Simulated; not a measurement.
# Cu-Os-Os-Cu stack of (111) layers: electron–phonon coupling and resistivity, part 2 of 4

How good a conductor is Cu-Os-Os-Cu stack of (111) layers when only phonons scatter, and how much computing does the answer need?

DFT PBE, scalar-relativistic, plane waves, PAW; PAW set soft_1.

So far: Set-up; Rough relaxation; Relaxation.

### Step 4. Relaxing tightly for phonons

Residual forces and stress shift phonon frequencies, so the cell is relaxed again, with tight thresholds and the mesh and smearing of this input.

Contents of input.yaml:

```yaml
crystal:
  lattice:
    - [2.6824812, 0.0, 0.0]
    - [-1.3412406, 2.3230968644, 0.0]
    - [0.0, 0.0, 37.0736010072]
  atoms:
    - { symbol: Cu, position: [0.0, 0.0, 0.1498376344] }
    - { symbol: Os, position: [0.3333333333, 0.6666666667, 0.209268632] }
    - { symbol: Os, position: [0.6666666667, 0.3333333333, 0.2664553204] }
    - { symbol: Cu, position: [0.0, 0.0, 0.325886318] }
  periodic: [true, true, false]
kpoints:
  mp_grid: { grid: [12, 12, 1] }
hamiltonian:
  xc: pbe
  pseudopotentials: { kind: paw, paw: { folder: soft_1 } }
scf:
  occupations: { method: methfessel_paxton, width: 0.2 }
output:
  forces: true
  stress: true
  eigenvalues: true
relax:
  adjacent_minimum: "off"
  f_tol: 0.001
  max_steps: 60
  cell: { stress_2d_tol: 0.002 }
```

The run is started by

```bash
$ dft run input.yaml --threads 4 --pin off --max-ram 12288MiB --backend cpu --events-out ev --progress --plain --runs-dir out
```

Numbers of over 12 decimals in the logs are rounded to 6 here.

The log of the run:

```text
[the first part of the log is left out]
  E_vpaw       = -1990.766280  (= ΣTr[D̂ρ^β])
  E_aug_tail   = 0.002913  (compensation charges beyond the density's cutoff)
  E_ewald      = 216016.406451
  E_smearing   = -0.002170  (= −TS)
  E_closure    = -0.000000  (closes the sum)
  Σ components = -36020.277445   (vs F -36020.277445, Δ=0.00e0)
--- Forces (eV/Å), atoms counted from 1 ---
  atom   1  Cu    -0.00000000     0.00000000     0.00009215
  atom   2  Os     0.00000000     0.00000000    -0.00014604
[...]
-0.000000      -0.000000      -0.000000
  P = ½ c Tr σ = -0.0008 N/m
--- Band table (eV; the first three rows and the last of 19) ---
[...]
--- Relaxed structure (4 steps of the walk, 4 accepted, 1 SCFs on fresh bases) ---
[...]
cell:  # Å, volume = 231.0173 Å³
    - [2.682406, 0, 0]
    - [-1.341203, 2.323032, 0]
    - [0, 0, 37.0736010072]
  atoms:
    - { symbol: Cu, position: [0, 0, 0.149855] }
    - { symbol: Os, position: [0.333333, 0.666667, 0.209257] }
    - { symbol: Os, position: [0.666667, 0.333333, 0.266467] }
    - { symbol: Cu, position: [0, 0, 0.325869] }
```

It took 20 s on 4 threads of Arm Neoverse V1, shared host; peak memory 0.69 GiB; 76 s of CPU time.

Little changed from the start: no atom moved by 0.005 Å and no cell edge by 0.1 %.

### Step 5. Phonons: q 2×2×1, k 8×8×1

Couplings are defined for a stable lattice alone, so phonons come first.

Contents of input.yaml:

```yaml
crystal:
  lattice:
    - [2.6824061672, 0.0, 0.0]
    - [-1.3412030836, 2.323031884, 0.0]
    - [0.0, 0.0, 37.0736010072]
  atoms:
    - { symbol: Cu, position: [0.0, 0.0, 0.1498553997] }
    - { symbol: Os, position: [0.3333333333, 0.6666666667, 0.2092568465] }
    - { symbol: Os, position: [0.6666666667, 0.3333333333, 0.2664671059] }
    - { symbol: Cu, position: [0.0, 0.0, 0.3258685527] }
  periodic: [true, true, false]
kpoints:
  mp_grid: { grid: [8, 8, 1] }
hamiltonian:
  xc: pbe
  pseudopotentials: { kind: paw, paw: { folder: soft_1 } }
scf:
  occupations: { method: methfessel_paxton, width: 0.2 }
output:
  eigenvalues: true
phonons:
  method: dfpt
  qmesh: [2, 2, 1]
  temperatures: { t_max: 1000, t_step: 50 }
  qpath:
    path:
      - [0.0, 0.0, 0.0]
      - [0.5, 0.0, 0.0]
      - [0.33333333, 0.33333333, 0.0]
      - [0.0, 0.0, 0.0]
    npoints: 10
```

The log of the run:

```text
Warning: crystal.symmetry: narrowed to the stabiliser of the run's FFT grids — unitary ops 12 → 6. A phonons.method: dfpt run fills in the rows of the dynamical matrix that it does not solve by its symmetry operations, which is exact only for operations that map its FFT grids onto themselves: filled in by any other, the frequencies could depend on the order in which like atoms are typed, or, by more than the grids' own error, on where the crystal sits among the grids' points. Excluded: 6 operations. The run can therefore solve more perturbations, solve them on more k-points, or both, and cost more. [rest of the remark cut]
[...]
Crystal: 4 atoms, lattice volume = 231.017 Å³
Basis set: ecut = 420 eV, 4581 PW (Γ), exchange–correlation on 36×36×500 points (8 copies of the dense FFT grid, shifted against one another)
Bands: 42, of which v1, the nominal top of the filled ones, is band 35 counted from 1 (34 counted from 0)
Symmetry: 12 space group operations
k-points: 10 of 64 (irreducible under 6 space group operations, time reversal used)
[...]
SCF iter   1: F=—  HF=-36026.102177 eV  |F-HF|=—  |Δ(HF+E_count)|=         —  Δρ=2.16e-1  dr2=1.77e2  ethr=3.10e-3  ⟨swp⟩=16.5  Hψ=3175  notcnv=0
[...]
SCF iter  17: F=-36020.288936 eV  HF=-36020.288936 eV  |F-HF|=1.46e-11  |Δ(HF+E_count)|=  5.09e-11  S|Δr|=    0.00e0  Δρ=5.26e-8  dr2=5.63e-12  ethr=1.00e-12  ⟨swp⟩=22.4  Hψ=3632  notcnv=0
SCF 1 converged in 17 iterations: F = -36020.288936 eV  dr2 = 5.63e-12
[...]
phonons: the bands overlap, so this run is a metal and interpolates without the dipole-dipole term. If the crystal is really an insulator or semiconductor, its LO-TO splitting is missing
NSCF: frozen V_eff on 10 k-points
[...]
DFPT response loops at q = (0, 0, 0) (fractional): preconditioner auto → none (partly filled bands, converged f_vac=0.728); β = 0.50; Broyden in place of MSR1
[...]
SCF converged after 17 iterations
Stability not checked: this state was not tested for a lower state beside it, because cold or Methfessel-Paxton smearing, or corrected tetrahedra, fill the levels in a way that the test cannot read (fill_not_monotonic; see scf.lower_state_search)
Free energy (F): -36020.288936 eV
[...]
Internal energy: -36020.292829 eV  (E = F + TS)
E sigma→0 (E₀):  -36020.289909 eV
Entropy (-TS):   0.003893 eV (0.973 meV/atom)
Fermi energy:    -4.782312 eV
[...]
--- Band table (eV; the first three rows and the last of 10) ---
  k-point 0: bands = [... 31 lower, -6.7407, -6.7407, -6.5955, -6.5955, -5.6133, -4.7844, -4.7844, -4.6722, ... 3 higher]
  k-point 1: bands = [... 31 lower, -6.9262, -6.8860, -6.7688, -6.4750, -5.6840, -5.0305, -4.9442, -4.2069, ... 3 higher]
  k-point 2: bands = [... 31 lower, -6.8797, -6.5296, -6.3287, -5.9846, -5.4669, -4.5483, -4.3045, -3.0956, ... 3 higher]
  k-point 9: bands = [... 31 lower, -6.2368, -6.1182, -4.9690, -4.0704, -3.8039, -1.0112, -0.8047, -0.1664, ... 3 higher]
--- Phonons (Γ-DFPT): 8 representative perturbations + reference (Σ response iterations 42) ---
  ASR residual: 8.840e-5 → 0.000e0 eV/Å²; symmetrization residual: 2.941e-5 eV/Å²
  The last average, over the group as it would stand without the narrowing to the FFT grids, took up to 1.284e-5 eV/Å² of the zone centre's force constants
  ASR residual per site (eV/Å²): 8.84e-5 5.36e-5 3.65e-5 8.37e-5
  Γ frequencies (cm⁻¹): 0.00 0.00 0.00 62.05 62.05 74.37 74.37 108.30 108.30 139.98 167.90 218.22
--- Phonons (arbitrary-q DFPT): 2 irreducible q on the 2×2×1 mesh ---
  q = [0.0000, 0.0000, 0.0000] (star 1, of the zone-centre solve; hermiticity 3.21e-6, symmetrization 2.56e-13, taken by the last average 7.01e-7): -0.00 -0.00 0.00 62.05 62.05 74.37 74.37 108.30 108.30 139.98 167.90 218.22
  q = [0.0000, -0.5000, 0.0000] (star 3, 12 solved perturbations on 21 of 64 k-point pairs; hermiticity 3.03e-6, symmetrization 7.88e-10, taken by the last average 7.03e-7): 99.14 99.74 102.30 125.42 130.31 138.90 140.70 149.88 164.18 166.70 170.83 181.02
  sum rule: each row above includes the acoustic sum rule's correction from the zone centre's row sums; it moved no ω² by more than (0.62 cm⁻¹)²
  mesh force constants: q→R imaginary residual 6.97e-18; ASR residual 8.840e-5 → 0.000e0 eV/Å²; symmetrization residual 1.421e-14 eV/Å²
  interpolated dispersion: 31 rows × 12 modes
  density of states and harmonic sums: on the 26×26×1 q-mesh, interpolated from the force constants of a 2×2×1 supercell (no non-analytic term)
  largest difference from the sums on the solved wave vectors: F 1.55e-1 eV, S 2.19e-4 and C_V 6.42e-5 eV/K
  zero-point energy: 0.096069 eV/cell   skipped modes (ω ≤ 0): 3   left out of the sums: 3.70e-4 of the cell's modes: C_V's classical limit lies that fraction below 3 k_B per atom; for a crystal, a wire or a layer, F and S can be off by more, and a phonons.interpolated_qmesh denser along its periods is the remedy for the sampling
```

It took 2.6 min on 4 threads; peak memory 1.2 GiB; 9.8 min of CPU time.

Numbers from this step:

- zero point energy: 0.09607 eV/cell
- share of imaginary modes in the plain interpolation between solved wavevectors: 0
- highest frequency, solved or plainly interpolated: 218.2 cm⁻¹

Solved on the 2×2×1 mesh alone; all other wavevectors are interpolated. Phonon branches along the path, in cm⁻¹:

| point | branch 1 | branch 2 | branch 3 | branch 4 | branch 9 | branch 10 | branch 11 | branch 12 |
| --- | --- | --- | --- | --- | --- | --- | --- | --- |
| Γ | 0 | 0 | 0 | 62 | 108 | 140 | 168 | 218 |
| halfway | 68 | 73 | 86 | 98 | 140 | 150 | 168 | 198 |
| M | 99 | 100 | 102 | 125 | 164 | 167 | 171 | 181 |
| halfway | 102 | 113 | 118 | 123 | 161 | 165 | 171 | 177 |
| K | 115 | 115 | 131 | 131 | 163 | 163 | 170 | 171 |
| halfway | 74 | 93 | 94 | 104 | 143 | 152 | 169 | 192 |
| Γ | 0 | 0 | 0 | 62 | 108 | 140 | 168 | 218 |

Among the solved wavevectors the lowest mode, translations apart, is 62.1 cm⁻¹, so these are real on this k mesh.

### Step 6. Coupling and resistivity: q 2×2×1, k 8×8×1, scattering 12×12×1

The cheapest meshes give a first estimate and the cost of a run.

input.yaml: that of step 5 with these lines changed.

```diff
@@ -31 +31,6 @@
     npoints: 10
+  electrical_resistivity:
+    mesh: [12, 12, 1]
+    temperatures: [20.0, 50.0, 77.0, 100.0, 150.0, 200.0, 300.0, 400.0, 600.0, 800.0]
+  superconductivity: { mesh: [12, 12, 1], eliashberg_equations: false }
+  electron_occupations: "off"
```

The log of the run:

```text
[...]
Crystal: 4 atoms, lattice volume = 231.017 Å³
Basis set: ecut = 420 eV, 4581 PW (Γ), exchange–correlation on 36×36×500 points (8 copies of the dense FFT grid, shifted against one another)
Bands: 42, of which v1, the nominal top of the filled ones, is band 35 counted from 1 (34 counted from 0)
Symmetry: 12 space group operations
k-points: 10 of 64 (irreducible under 6 space group operations, time reversal used)
[...]
SCF iter   1: F=—  HF=-36026.102177 eV  |F-HF|=—  |Δ(HF+E_count)|=         —  Δρ=2.16e-1  dr2=1.77e2  ethr=3.10e-3  ⟨swp⟩=16.5  Hψ=3175  notcnv=0
[...]
SCF iter  17: F=-36020.288936 eV  HF=-36020.288936 eV  |F-HF|=1.46e-11  |Δ(HF+E_count)|=  5.09e-11  S|Δr|=    0.00e0  Δρ=5.26e-8  dr2=5.63e-12  ethr=1.00e-12  ⟨swp⟩=22.4  Hψ=3632  notcnv=0
SCF 1 converged in 17 iterations: F = -36020.288936 eV  dr2 = 5.63e-12
[...]
k-points: 10 of 64
SCF iter   1: F=—  HF=-36026.102177 eV  |F-HF|=—  |Δ(HF+E_count)|=         —  Δρ=2.16e-1  dr2=1.77e2  ethr=3.10e-3  ⟨swp⟩=16.5  Hψ=3175  notcnv=0
[...]
SCF iter  17: F=-36020.288936 eV  HF=-36020.288936 eV  |F-HF|=2.04e-10  |Δ(HF+E_count)|=  2.91e-11  S|Δr|=    0.00e0  Δρ=5.27e-8  dr2=5.59e-12  ethr=1.00e-12  ⟨swp⟩=4.4  Hψ=1247  notcnv=0
SCF 2 converged in 17 iterations: F = -36020.288936 eV  dr2 = 5.59e-12
[...]
SCF converged after 17 iterations
[...]
Free energy (F): -36020.288936 eV
[...]
Internal energy: -36020.292829 eV  (E = F + TS)
E sigma→0 (E₀):  -36020.289909 eV
Entropy (-TS):   0.003893 eV (0.973 meV/atom)
Fermi energy:    -4.782312 eV
[...]
--- Band table (eV; the first three rows and the last of 10) ---
  k-point 0: bands = [... 31 lower, -6.7407, -6.7407, -6.5955, -6.5955, -5.6133, -4.7844, -4.7844, -4.6722, ... 3 higher]
  k-point 1: bands = [... 31 lower, -6.9262, -6.8860, -6.7688, -6.4750, -5.6840, -5.0305, -4.9442, -4.2069, ... 3 higher]
  k-point 2: bands = [... 31 lower, -6.8797, -6.5296, -6.3287, -5.9846, -5.4669, -4.5483, -4.3045, -3.0956, ... 3 higher]
  k-point 9: bands = [... 31 lower, -6.2368, -6.1182, -4.9690, -4.0704, -3.8039, -1.0112, -0.8047, -0.1664, ... 3 higher]
[...]
ASR residual: 8.101e-5 → 0.000e0 eV/Å²; symmetrization residual: 3.101e-7 eV/Å²
[...]
ASR residual per site (eV/Å²): 8.09e-5 3.80e-5 3.80e-5 8.10e-5
[...]
--- Phonons (arbitrary-q DFPT): 2 irreducible q on the 2×2×1 mesh ---
[...]
interpolated dispersion: 31 rows × 12 modes
[...]
--- Electrical resistivity: potentials and phonons of a 2×2×1 supercell ---
  scattering by harmonic phonons alone, with no dipole-dipole term; scattering by other electrons, impurities, surfaces and spin disorder is left out, and so is spin–orbit coupling
  the resistivity is that of a variational response, whose dependence on the energy is improved iteratively
  tensors lie in the sheet's plane, the Hall coefficient along its normal; that, the resistivity and the plasma energy are of the whole cell, vacuum included; the cell is 37.074 Å high
  at the Fermi level of each mesh (of a tensor half of its trace):
           mesh   spin    states/(eV spin)  plasma energy (eV)         λ      λ_tr    ħω_log (meV)
        12×12×1                     1.5682              3.5422    0.7130    0.7285          13.479
          6×6×1                     1.4852              3.4709    0.5156    0.6195          14.927
          3×3×1                     0.8098              3.6921    0.3604    0.5118          15.498
  resistivity on the deck's mesh, µΩ·cm:
     T (K)       trace/2  mesh converged            xx            yy            zz    lowest order   relaxation time
     20.00     8.1111e-2              no     8.1111e-2     8.1111e-2      0.0000e0       1.8352e-1         9.6243e-2
     50.00      3.2870e0              no      3.2870e0      3.2870e0      0.0000e0        4.6076e0          3.2689e0
     77.00      9.6357e0              no      9.6357e0      9.6357e0      0.0000e0        1.1591e1          9.2917e0
    100.00      1.5513e1              no      1.5513e1      1.5513e1      0.0000e0        1.7785e1          1.4815e1
    150.00      2.7562e1              no      2.7562e1      2.7562e1      0.0000e0        3.0630e1          2.6157e1
    200.00      3.8779e1              no      3.8779e1      3.8779e1      0.0000e0        4.2824e1          3.6741e1
    300.00      6.0370e1             yes      6.0370e1      6.0370e1      0.0000e0        6.6654e1          5.7137e1
    400.00      8.1797e1              no      8.1797e1      8.1797e1      0.0000e0        9.0533e1          7.7365e1
    600.00      1.2431e2              no      1.2431e2      1.2431e2      0.0000e0        1.3815e2          1.1735e2
    800.00      1.6517e2              no      1.6517e2      1.6517e2      0.0000e0        1.8424e2          1.5563e2
  sheet resistance at 20 K: 0.2188 Ω
  mean free path at 20 K (of a tensor half of its trace): 4018 nm by what each carries, 2793 by the Fermi surface alone
  sheet resistance at 50 K: 8.866 Ω
[...]
Hall coefficient in a weak field at 50 K (along the normal): -1.932e-10 m³/C (as a tensor it moves by 7.3 % between the two finest meshes); by each state's relaxation time: -1.823e-10 m³/C; by a constant relaxation time: (none: it, or that of a finer mesh, parts from a neighbouring mesh's by over half of the finer one's)
  sheet resistance at 77 K: 25.99 Ω
[...]
sheet resistance at 100 K: 41.84 Ω
[...]
sheet resistance at 150 K: 74.34 Ω
[...]
sheet resistance at 200 K: 104.6 Ω
[...]
sheet resistance at 300 K: 162.8 Ω
[...]
sheet resistance at 400 K: 220.6 Ω
[...]
sheet resistance at 600 K: 335.3 Ω
[...]
sheet resistance at 800 K: 445.5 Ω
[...]
the resistivity times a path that all electrons share, by the Fermi surface of the deck's mesh alone (half of the trace): 2.265e-15 Ω·m²
  not converged in the mesh (λ; λ_tr; the resistivity at 20 K by 29.85 %; the resistivity at 50 K by 14.06 %; the resistivity at 77 K by 9.97 %; the resistivity at 100 K by 8.09 %; the resistivity at 150 K by 5.01 %; the resistivity at 200 K by 2.36 %; the resistivity at 400 K by 3.46 %; the resistivity at 600 K by 5.79 %; the resistivity at 800 K by 6.08 %): between neighbouring meshes, the two finest first, λ moves [...]
  vibrations of 4 cells: unjudged by the run; compare a larger repeat
  the changes of the potential over all sites missed a rigid shift's by 0.29 % (the site terms' by 0.02 %)
  between the force constants' wavevectors the phonons are obtained by Fourier interpolation alone: phonons.electron_occupations is off
--- Superconductivity: potentials and phonons of a 2×2×1 supercell ---
  pairing by harmonic phonons, in the closed forms alone; spin fluctuations are left out, and so is spin–orbit coupling
           mesh         λ    ħω_log (meV)  μ* declared at (meV)
        12×12×1    0.7130          13.479               15.494
          6×6×1    0.5156          14.927               16.194
          3×3×1    0.3604          15.498               16.411
  λ by the species' shares of the modes' patterns: Cu 0.2781, Os 0.4348
  transition temperature on the deck's mesh (K), isotropic and anisotropic, restricted to the Fermi surface (FSR) and over the full bandwidth (FBW), and the last with the density of states resolved in a narrower window:
        μ*   McMillan   Allen–Dynes      iso. FSR      iso. FBW    aniso. FSR    aniso. FBW  narrow window
      0.08      6.614         6.887             -             -             -             -              -
      0.10      5.686         5.900             -             -             -             -              -
      0.12      4.810         4.975             -             -             -             -              -
      0.13      4.394         4.538             -             -             -             -              -
      0.14      3.993         4.119             -             -             -             -              -
      0.16      3.242         3.336             -             -             -             -              -
      0.20      1.963         2.012             -             -             -             -              -
  not judged without the Eliashberg equations: between neighbouring meshes, the two finest first, λ moves by 27.69 % and 30.09 %
  vibrations of 4 cells: unjudged by the run; compare a larger repeat
[...]
```

Wall time 3.3 min (4 threads); peak memory 2 GiB.

This step gave:

* cell height: 37.07 Å
* sheet resistance 300K: 162.8 Ω/square, mean in the plane
* resistivity at 300 K: 60.37 μΩ cm, mean of the axes, of the whole cell with its vacuum
* coupling constant λ: 0.713
* density of states at the Fermi level: 1.568 states/eV a spin and cell
* log mean phonon energy ħω_log: 13.48 meV
* transport coupling constant λ_tr: 0.7285, 0.7285, 0 (xx, yy, zz)
* Drude plasma energy: 3.542, 3.542, 0 eV (xx, yy, zz), of the whole cell with its vacuum
* second-moment phonon energy ħω₂: 15.49 meV

Some points of the scattering mesh along the symmetry lines, up to three branches each (those of largest λ), at most 39 rows; the frequencies are those of the scattering step, which can differ from the solved and plainly interpolated ones; single rows converge slowly. Mode couplings:

| q1 | q2 | q3 | branch | ħω (meV) | λ_q | half width (meV) |
| --- | --- | --- | --- | --- | --- | --- |
| 0.1667 | 0 | 0 | 1 | 5.93 | 0.109 | 0.0189 |
| 0.1667 | 0 | 0 | 2 | 6.4 | 0.259 | 0.0521 |
| 0.1667 | 0 | 0 | 9 | 15.72 | 0.349 | 0.425 |
| 0.4167 | 0 | 0 | 2 | 12.01 | 0.107 | 0.076 |
| 0.4167 | 0 | 0 | 5 | 15.79 | 0.0651 | 0.08 |
| 0.4167 | 0 | 0 | 12 | 22.18 | 0.0632 | 0.153 |
| 0.4167 | 0.1667 | 0 | 1 | 12.6 | 0.111 | 0.0866 |
| 0.4167 | 0.1667 | 0 | 4 | 15.29 | 0.0737 | 0.0849 |
| 0.4167 | 0.1667 | 0 | 12 | 21.96 | 0.0864 | 0.205 |
| 0.1667 | 0.1667 | 0 | 1 | 9.14 | 0.0597 | 0.0245 |
| 0.1667 | 0.1667 | 0 | 5 | 13.35 | 0.101 | 0.0887 |
| 0.1667 | 0.1667 | 0 | 8 | 16.76 | 0.0597 | 0.0826 |

By its own test the run is not converged in the mesh. λ = 0.713 and 163 Ω per square at 300 K. By the run's own test λ moves by 28 % between its two finest scattering meshes.

(Part 2 of 4 ends here.)

[Logs are printed without paths, hosts, clocks, repeated set-up lines and the standing remarks that a program may print on its own settings, such as how far it seeks lower states.]

[Hosts, paths, dates, database ids (printed as entryN), source tags and the programs' standing remarks are cut or masked in the printed files.]
